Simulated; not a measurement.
# YCu$_{2}$ single point

input.yaml

```yaml
crystal:
  lattice:
    - [5.489776, 0.0, 0.0]
    - [-1.127755, 5.370025, 0.0]
    - [0.0, 0.0, 10.772184]
  atoms:
    - { symbol: Cu, position: [0.933566, 0.171758, 0.050461], spin: 1.0 }
    - { symbol: Cu, position: [0.282052, 0.577354, 0.058706], spin: 1.0 }
    - { symbol: Cu, position: [0.341963, 0.554071, 0.297824], spin: 1.0 }
    - { symbol: Cu, position: [0.936945, 0.184206, 0.279774], spin: 1.0 }
    - { symbol: "Y", position: [0.835553, 0.630794, 0.188278] }
    - { symbol: "Y", position: [0.419791, 0.072578, 0.157357] }
kpoints:
  mp_grid: { grid: [4, 4, 1], shift: [0.5, 0.5, 0.0] }
magnetization:
  spin_polarized: true
scf:
  occupations: { method: fermi_dirac }
  lower_state_search: "off"
  max_iter: 200
hamiltonian:
  pseudopotentials: { kind: paw }
  xc: r2scan
basis:
  ecutwfc: 500
  fft_grid_basis: typed
output:
  forces: true
  stress: true
  eigenvalues: true
  bader: true
  populations: true
  elf: true
  write_potential: true
  volumetric_format: npy
  dos:
    e_range: [-12, 8]
    de: 0.05
    projected: { site_lists: { Cu: [Cu], "Y": ["Y"] } }
    method: { smearing: { sigma: 0.1, scheme: gaussian } }
checkpoint:
  read: saved_state
```

The saved state is an earlier solution for the same cell, perhaps on another mesh. The state carries no moments; the state need not be the lowest.

Output (shortened):

```
Pseudopotentials: kind: paw
Pseudopotential: Cu, paw, valence charge 19, recommended cutoff 500 eV (meta_gga), Cu.paw
Pseudopotential: Y, paw, valence charge 11, recommended cutoff 500 eV (meta_gga), Y.paw
Functional definition: r2SCAN
  exchange = r2scan_x(k0 = k0, k1 = k1, a1 = a1)
  correlation = r2scan_c
Crystal: 6 atoms, lattice volume = 317.567 Å³
Basis set: ecut = 500 eV, 8021 PW (Γ), exchange–correlation on 180×180×320 points (64 copies of the dense FFT grid, shifted against one another)
Bands: 62, of which v1, the nominal top of the filled ones, is band 49 counted from 1 (48 counted from 0)
Symmetry: 1 space group operations
Space group: P1 (ITA 1), of the structure as read, at distance tolerance 6.8e-5 Å
Magnetic group: BNS 1.1 (UNI 1), of the structure as read, at distance tolerance 6.8e-5 Å
k-points: 8 of 16 (time reversal used)
Initial density: read from a saved state, or passed on in memory by an earlier SCF of this step, an earlier step, the calling program or the single point that the run made first
Starting moments: Σ|m| = 4 μB on 4 of 6 sites; this step starts from the density that it was given
Functional: x = r2scan, c = r2scan; τ floored in thin density (d = 2e-4 eV/Å³)
SCF iter   1: F=-34239.7417 eV  Δρ=4.49e-3  dr2=2.16e-3  dr2_τ=6.63e-4  dr2_m=4.51e-2  M=0.007 μB ∫|m|=0.074 μB
SCF iter   2: F=-34239.7713 eV  Δρ=3.08e-3  dr2=4.39e-3  dr2_τ=1.51e-1  dr2_m=2.11e-2  M=0.002 μB ∫|m|=0.054 μB  κ⁻¹=1.0e0(r=1)
SCF iter   3: F=-34239.7687 eV  Δρ=2.29e-3  dr2=1.21e-2  dr2_τ=4.34e-3  dr2_m=1.06e-2  M=-0.011 μB ∫|m|=0.054 μB  κ⁻¹=1.0e-1(r=2)
SCF iter   4: F=-34239.7813 eV  Δρ=1.68e-3  dr2=7.20e-3  dr2_τ=2.33e-3  dr2_m=5.37e-3  M=-0.009 μB ∫|m|=0.048 μB  defer=2  κ⁻¹=2.3e-2(r=3)
SCF iter   5: F=-34239.7859 eV  Δρ=1.17e-3  dr2=7.60e-3  dr2_τ=5.78e-4  dr2_m=2.72e-3  M=-0.002 μB ∫|m|=0.039 μB  defer=2  κ⁻¹=6.9e-3(r=4)
SCF iter   6: F=-34239.7885 eV  Δρ=8.43e-4  dr2=8.82e-3  dr2_τ=2.02e-4  dr2_m=1.39e-3  M=0.005 μB ∫|m|=0.030 μB  defer=2  κ⁻¹=1.1e-3(r=5)
SCF iter   7: F=-34239.7903 eV  Δρ=7.23e-4  dr2=9.68e-3  dr2_τ=1.03e-4  dr2_m=7.15e-4  M=0.007 μB ∫|m|=0.025 μB  defer=3  κ⁻¹=5.2e-4(r=6)
SCF iter   8: F=-34239.7914 eV  Δρ=6.28e-4  dr2=9.92e-3  dr2_τ=5.45e-5  dr2_m=3.68e-4  M=0.006 μB ∫|m|=0.022 μB  defer=3  κ⁻¹=1.2e-4(r=7)
SCF iter   9: F=-34239.7923 eV  Δρ=5.53e-4  dr2=9.17e-3  dr2_τ=3.02e-5  dr2_m=1.90e-4  M=0.006 μB ∫|m|=0.020 μB  defer=4  κ⁻¹=3.0e-5(r=8)
SCF iter  10: F=-34239.7945 eV  Δρ=4.15e-4  dr2=5.32e-3  dr2_τ=1.76e-5  dr2_m=9.88e-5  M=0.006 μB ∫|m|=0.018 μB  defer=4  κ⁻¹=6.2e-6(r=8)
…
SCF iter  14: F=-34239.7971 eV  Δρ=5.71e-5  dr2=1.61e-5  dr2_τ=8.49e-7  dr2_m=8.05e-6  M=0.006 μB ∫|m|=0.013 μB  defer=4  κ⁻¹=9.1e-6(r=8)
SCF iter  15: F=-34239.7971 eV  Δρ=4.68e-5  dr2=1.00e-5  dr2_τ=4.16e-7  dr2_m=4.47e-6  M=0.005 μB ∫|m|=0.012 μB  defer=4
SCF iter  16: F=-34239.7971 eV  Δρ=1.21e-5  dr2=4.16e-6  dr2_τ=3.24e-8  dr2_m=2.37e-7  M=0.005 μB ∫|m|=0.009 μB  defer=4  κ⁻¹=1.0e0(r=1)
SCF iter  17: F=-34239.7971 eV  Δρ=7.84e-6  dr2=2.14e-6  dr2_τ=7.75e-9  dr2_m=7.19e-8  M=0.004 μB ∫|m|=0.007 μB  defer=4  κ⁻¹=7.7e-2(r=2)
SCF iter  18: F=-34239.7971 eV  Δρ=4.87e-6  dr2=2.35e-7  dr2_τ=1.08e-9  dr2_m=3.55e-8  M=0.002 μB ∫|m|=0.003 μB  defer=4  κ⁻¹=8.7e-3(r=3)
SCF iter  19: F=-34239.7971 eV  Δρ=2.06e-6  dr2=4.27e-8  dr2_τ=4.14e-10  dr2_m=5.19e-9  M=0.001 μB ∫|m|=0.002 μB  κ⁻¹=4.0e-3(r=4)
SCF iter  20: F=-34239.7971 eV  Δρ=1.25e-6  dr2=8.87e-9  dr2_τ=1.08e-10  dr2_m=1.81e-9  M=0.000 μB ∫|m|=0.001 μB  κ⁻¹=1.1e-3(r=5)
SCF iter  21: F=-34239.7971 eV  Δρ=6.59e-7  dr2=2.12e-9  dr2_τ=4.08e-11  dr2_m=5.85e-10  M=0.000 μB ∫|m|=0.001 μB  κ⁻¹=1.6e-4(r=6)
SCF iter  22: F=-34239.7971 eV  Δρ=3.15e-7  dr2=5.29e-10  dr2_τ=9.38e-12  dr2_m=1.64e-10  M=0.000 μB ∫|m|=0.000 μB  κ⁻¹=2.5e-5(r=7)
SCF iter  23: F=-34239.7971 eV  Δρ=1.62e-7  dr2=8.45e-11  dr2_τ=1.80e-12  dr2_m=4.24e-11  M=0.000 μB ∫|m|=0.000 μB
Magnetization: 0.0001 μB (49.0000 up, 49.0000 down)
Absolute magnetization: 0.0002 μB (∫|ρ↑−ρ↓|, with the PAW one-centre terms)
Spin contamination: 0.0000 ħ² per cell (⟨S²⟩ above its minimum at these occupations)
Per-site moments (μB) at R_I (Å): [(1.680e-6, 1.0193), (1.384e-6, 1.0738), (1.909e-6, 1.0738), (1.833e-6, 1.0193), (1.278e-5, 1.1555), (1.422e-5, 1.1841)]
Free energy (F): -34239.7971 eV
Harris-Foulkes:  -34239.7971 eV  (|F-HF|=5.82e-11)
Internal energy: -34239.6439 eV  (E = F + TS)
E sigma→0 (E₀):  -34239.7205 eV
Entropy (-TS):   -0.1533 eV (-25.545 meV/atom)
Fermi energy:    1.7728 eV
--- Stress (GPa, compression-positive) ---
       -2.9469       0.5769      -0.1716
        0.5769      -2.5420      -0.0119
       -0.1716      -0.0119      -1.1969
  P = ⅓ Tr σ = -2.2286 GPa (-22.286 kbar)
--- Löwdin populations: 6 sites ---
  site symbol       q [e]    m [muB]
     0     Cu     18.9342     0.0000
     1     Cu     18.9296     0.0000
     2     Cu     18.9312     0.0000
     3     Cu     18.9350     0.0000
     4      Y     10.9053     0.0000
     5      Y     10.8408     0.0000
  spilling = 0.0053 (of n_electrons = 98.0000)
--- Bader charges: 6 sites ---
  site symbol  charge [e]  shift [e]    m [muB]
     0     Cu     -0.7274     0.0000     0.0000
     1     Cu     -0.7675     0.0000     0.0000
     2     Cu     -0.7359     0.0000     0.0000
     3     Cu     -0.7923     0.0000     0.0000
     4      Y      1.5022     0.0000     0.0000
     5      Y      1.5210     0.0000     0.0000
```

Origin: a slab in vacuum, so it need not be a known compound. Caveats: the exchange-correlation potential is rough where the density is thin; stress is the mean over slab and vacuum.

The run behind this (6 atoms in its input) took 6.4 min on one thread (processor not recorded). The program was a development build.
